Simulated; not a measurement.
## Gaps and volumes of ordered (Al,Ga)N (zincblende)

Small ordered supercells, each relaxed with r2SCAN in a PAW code; x is the share of Ga. They stand for particular orderings, not for the random alloy. Simulated, non-magnetic, generated structures, which need not be known phases.

- Al3GaN4 (I-42m, 8 atoms): it is tetragonal, I-42m (No. 121); conventional cell a = 4.402 Å, c = 8.800 Å, 10.66 Å³ an atom. Al is surrounded by 4 N at 1.89 Å; N is surrounded by 3 Al at 1.89 Å and 1 Ga at 1.95 Å; Ga is surrounded by 4 N at 1.95 Å.
- Al2GaN3 (Imm2, 6 atoms): space group Imm2 (No. 44), orthorhombic; a = 3.121 Å, b = 9.361 Å, c = 4.409 Å in the conventional setting, 10.73 Å³ an atom. Around Al lie 4 N at 1.89 Å; around N lie 3 Al at 1.89 Å and 1 Ga at 1.96 Å; around Ga lie 4 N at 1.94–1.96 Å; around N lie 2 Al at 1.89 Å and 2 Ga at 1.94 Å.
- AlGaN2 (P-4m2, 4 atoms): the symmetry is P-4m2 (No. 115, tetragonal); conventional cell a = 3.138 Å, c = 4.423 Å, 10.89 Å³ an atom. Al is surrounded by 4 N at 1.89 Å; N is surrounded by 2 Al at 1.89 Å and 2 Ga at 1.95 Å; Ga is surrounded by 4 N at 1.95 Å.
- AlGa2N3 (Imm2, 6 atoms): the symmetry is Imm2 (No. 44, orthorhombic); a = 3.151 Å, b = 9.453 Å, c = 4.451 Å in the conventional setting, 11.05 Å³ an atom. Al is surrounded by 4 N at 1.88–1.90 Å; N is surrounded by 2 Al at 1.90 Å and 2 Ga at 1.96 Å; Ga is surrounded by 4 N at 1.95–1.96 Å; N is surrounded by 1 Al at 1.88 Å and 3 Ga at 1.95 Å.
- AlGa3N4 (P-4m2, 8 atoms): space group P-4m2 (No. 115), tetragonal; a = 3.160 Å, c = 8.919 Å in the conventional setting, 11.13 Å³ an atom. Al has 4 N at 1.90 Å; N has 2 Al at 1.90 Å and 2 Ga at 1.95 Å; Ga has 4 N at 1.94–1.95 Å; N has 4 Ga at 1.94 Å; Ga has 4 N at 1.94 Å.

The end members (d direct, i indirect):

| cell | x | volume (Å³/atom) | gap, PBE (eV) | gap, r2SCAN (eV) | gap, HSE06 (eV) |
| --- | --- | --- | --- | --- | --- |
| AlN (zincblende) | 0 | 10.43 | 3.33 i (Γ → X) | 3.94 i (Γ → X) | 4.55 i (Γ → X) |
| GaN (zincblende) | 1 | 11.37 | 1.76 d (Γ) | 2.17 d (Γ) | 3.01 d (Γ) |

Problem. Estimate the gaps of Al2GaN3 (Imm2, 6 atoms), x = 0.333, and set its volume against the straight line.

Solution. 10.73 Å³ an atom (-0.1 % from the straight line); PBE 3.26 d (Γ), r2SCAN 3.82 d (Γ), HSE06 4.51 i (Γ → T) eV.

Problem. Estimate the gaps of AlGa2N3 (Imm2, 6 atoms), x = 0.667, and set its volume against the straight line.

Solution. 11.05 Å³ an atom (-0.1 % from the straight line); PBE 2.48 d (Γ), r2SCAN 2.96 d (Γ), HSE06 3.76 d (Γ) eV.

Problem. Estimate the gaps of AlGaN2 (P-4m2, 4 atoms), x = 0.500, and set its volume against the straight line.

Solution. 10.89 Å³ an atom (-0.1 % from the straight line); PBE 2.85 d (Γ), r2SCAN 3.37 d (Γ), HSE06 4.16 d (Γ) eV.

Problem. Estimate the gaps of AlGa3N4 (P-4m2, 8 atoms), x = 0.750, and set its volume against the straight line.

Solution. 11.13 Å³ an atom (-0.1 % from the straight line); PBE 2.25 d (Γ), r2SCAN 2.71 d (Γ) eV.

The meshes of the hybrids are coarse, so their gaps aren't converged to the digits shown.

Timing: 36 timed runs behind this (inputs of 2 to 8 atoms) took 0.28 s to 2.9 min of wall time each (median 12 s), on 2 to 8 threads of various Arm Neoverse and Intel Xeon processors. Among them: PBE band structure (7 runs), 0.28 to 13 s each; r2SCAN single point (7 runs), 0.4 to 26 s each; PBE relaxation (7 runs), 1.4 to 89 s each; r2SCAN relaxation (7 runs), 1.3 to 66 s each; HSE06 single point (6 runs), 6.2 s to 2.9 min each. Launch command of the longest: `dft run input.yaml --threads 4 --pin off --max-ram 6451MiB --backend cpu --events-out ev --progress --plain --runs-dir out`. The times give a sense of scale, and aren't a controlled comparison. The hosts were shared, so the times are rough. The program was a development build.
